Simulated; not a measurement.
Free-standing sheet of LaBi, relaxed with PBE+D3(BJ):

```yaml
crystal:
  lattice:
    - [4.52964, 0.00000, 0.00000]
    - [0.00000, 4.52964, 0.00000]
    - [0.00000, 0.00000, 28.00000]
  periodic: [true, true, false]
  atoms:
    - { symbol: La, position: [0.00000, 0.00000, 0.50000] }
    - { symbol: Bi, position: [0.50000, 0.50000, 0.50000] }
```

All runs: unnamed code, plane waves and PAW. First level: PBE+D3(BJ), scalar-relativistic. Cutoff 420 eV; k points 10×10×1 on the computed 2-atom cell (Γ-centred); Gaussian smearing, width 0.10 eV; no spin polarisation. The sheet is isolated along c (Coulomb cut-off).

```
Band gap on the sampled k points : none (metal or semimetal)
Work function                    : 3.28 eV
```

Q: What does r2SCAN give at the same atoms (10×10×1 mesh, 500 eV)?

A: Band gap on the sampled k points 0.15 eV; least direct gap 0.15 eV (the gap is direct); ionisation potential from the Kohn-Sham band edge 3.37 eV; electron affinity from the Kohn-Sham band edge 3.22 eV.

Spin-orbit coupling is left out, which matters for the bands of heavy elements. The sheet is a generated trial structure of the square type, which may not exist. Gaps are read on the k points sampled, so a band crossing between them can be missed.

Wall time of the runs with 2 atoms in the input: PBE+D3(BJ) cell relaxation, 21 s; r2SCAN single point, 37 s. They ran on 2 threads of Arm Neoverse V1. Launch command: `dft run input.yaml --threads 2 --pin off --max-ram 5632MiB --backend cpu --events-out ev --progress --plain --runs-dir out`. This isn't a like-for-like benchmark. The hosts were shared with other jobs. The program was a development build.
